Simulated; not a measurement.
## Energy ranking of Sc₂InSbAs₂ structures

Method: DFT PBE, scalar-relativistic, plane waves, PAW. Settings: cutoff 420 eV, Γ-centred meshes spaced at most about 0.3 Å⁻¹, and about 0.25 Å⁻¹ or finer for metals (2π included), Gaussian smearing. Spin is collinear in cells that carry moments; the others ran without spin or lost their moments.

The zero of energy is the elements' standard structures at the same level; no fitted shifts are applied.

These are static total energies at zero pressure. Only the structures computed here compete, so a lower one can exist. No dispersion correction is applied, so the spacing and binding between layers, chains or molecules are poorly described (P-6m2 at 35.9 Å³/atom), and this can change margins and order among such cells. These runs have no spin–orbit coupling, which can matter for Sb. Kohn–Sham gaps at this level usually fall short of measured ones. The missing spin–orbit coupling can work the other way here. The reference form of As is held partly by dispersion forces, which this level lacks. The magnetic state reached may not be the lowest.

Invented guesses were relaxed alike, and ends that match in structure, energy and magnetic state were merged. ΔE counts from the first row. Coordination counts As or Sb atoms around In and Sc (for each partner element, those within 1.25 times its shortest distance or 1.15 times the sum of covalent radii, where it is the nearest in units of that sum or under 1.3; a plus sign parts groups by distance over the sum of covalent radii; the shortest distance is added where it exceeds 1.18 times the sum of covalent radii). The ends were matched against large subsets of the Crystallography Open Database and the Materials Project, so a missing match doesn't prove that a structure is unreported.

| # | reached from | type and space group | atoms | Å³/atom | coordination | ΔE (meV/atom) | gap on mesh (eV) | moments | in databases |
| --- | --- | --- | --- | --- | --- | --- | --- | --- | --- |
| 1 | LaAl2BRu2 type (P4/mmm) | P4/mmm (No. 123) | 6 | 31.0 | Sc 2+4, In 2 | 0 | 0.00 | none | no match |
| 2 | random cell | P-6m2 (No. 187) | 6 | 35.9 | Sc 4, In 3+2 | 19 | 0.16 | none | no match |
| 3 | random cell | P-6m2 (No. 187) | 6 | 29.0 | Sc 3, In 6 | 515 | 0.00 | none | no match |
| 4 | random cell | P6/mmm (No. 191) | 6 | 41.2 | Sc 6 from 4.0 Å, In 2 | 1094 | 0.00 | parallel, 0.7 μB | no match |

The lowest: Space group P4/mmm (No. 123), tetragonal, a = 5.389 Å, c = 6.412 Å. Around Sc lie 2 Sb at 2.69 Å and 4 As at 2.97 Å; around In lie 2 Sb at 3.21 Å; around Sb lie 4 Sc at 2.69 Å and 2 In at 3.21 Å; As has 1 As at 2.49 Å and 4 Sc at 2.97 Å. Its energy over the elements is −0.35 eV/atom. A negative formation energy is needed for stability but isn't enough: competing phases decide. An observed structure of this formula, if there is one, may be missing.

```cif
data_structure
_symmetry_space_group_name_H-M 'P4/mmm'
_symmetry_Int_Tables_number 123
_cell_length_a 5.3888
_cell_length_b 5.3888
_cell_length_c 6.4121
_cell_angle_alpha 90.000
_cell_angle_beta 90.000
_cell_angle_gamma 90.000
_cell_volume 186.20
loop_
_atom_site_label
_atom_site_type_symbol
_atom_site_symmetry_multiplicity
_atom_site_Wyckoff_symbol
_atom_site_fract_x
_atom_site_fract_y
_atom_site_fract_z
_atom_site_occupancy
Sc1 Sc 2 f 0.50000 0.00000 0.00000 1
In1 In 1 b 0.00000 0.00000 0.50000 1
Sb1 Sb 1 a 0.00000 0.00000 0.00000 1
As1 As 2 h 0.50000 0.50000 0.80568 1
```

The second: Space group P-6m2 (No. 187), hexagonal, a = 4.653 Å, c = 11.470 Å. Around Sc lie 3 As at 2.70 Å and 1 Sb at 2.96 Å; In has 3 Sb at 2.69 Å and 2 As at 3.18 Å; Sb has 3 In at 2.69 Å and 2 Sc at 2.96 Å; As has 3 Sc at 2.70 Å and 1 In at 3.18 Å. Counting As or Sb atoms around In and Sc, the first has Sc 2+4, In 2 and the second has Sc 4, In 3+2. The first holds As–As pairs (shortest 2.49 Å); in the second the shortest As–As distance is 4.65 Å. Cells relaxed within their symmetry can be saddle points. Some candidate types were left out of the draw beforehand, so a known form may be missing.
